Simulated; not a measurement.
Structures of SrBe3: which is lowest?

Plane-wave DFT with scalar-relativistic PAW potentials, cutoff 420 eV, Γ-centred meshes chosen by cell and gap, Gaussian smearing with energies taken to zero width. Every cell was relaxed (cell and atoms) in a run of its own, within the symmetry of its start. Functional: PBE.

Relaxed structures (starts from databases or built by putting these elements on another compound's sites):
A. Cmmm, 8 atoms in the computed cell, a = 3.975 Å, b = 17.090 Å, c = 4.033 Å; sites (symmetry × multiplicity) Sr m2m × 4, Be m2m × 4 + m2m × 4 + mmm × 2 + mmm × 2; start: built
B. Fm-3m, 4 atoms in the computed cell, a = 6.379 Å; sites (symmetry × multiplicity) Sr m-3m × 4, Be -43m × 8 + m-3m × 4; start: built
C. R-3c, 8 atoms in the computed cell, a = 6.594 Å, c = 11.377 Å; sites (symmetry × multiplicity) Sr -3. × 6, Be .2 × 18; start: built

Q: Rank them by energy. Could pressure change the order?

A:
```tsv
structure	group	E − E(lowest) (meV/atom)	V (Å³/atom)	gap on mesh (eV)
A	Cmmm	0.0	17.12	0.00
C	R-3c	344	17.85	0.00
B	Fm-3m	400	16.22	0.00
```

A is lowest, 344 meV/atom under C. B is denser by 0.90 Å³/atom, so pressure favours it: ΔE/ΔV, with ΔE in eV and 1 eV/Å³ = 160.2 GPa, gives about 71 GPa for equal enthalpy if both cells were rigid; at such pressures compression changes ΔV much, so this is a scale only. Other structures may lie lower than all of these, and vibrations aren't counted.

Cost: 4 timed runs behind this (PBE cell relaxation; inputs of 4 to 8 atoms) took 13 s to 4.1 min of wall time each, on one thread of Arm Neoverse V1 or Arm Neoverse V2. Launch command: `dft run input.yaml --threads 1 --pin off --max-ram 2560MiB --backend cpu --events-out ev --progress --plain --runs-dir out`. The hosts were shared, so the times are rough. The program was a development build.
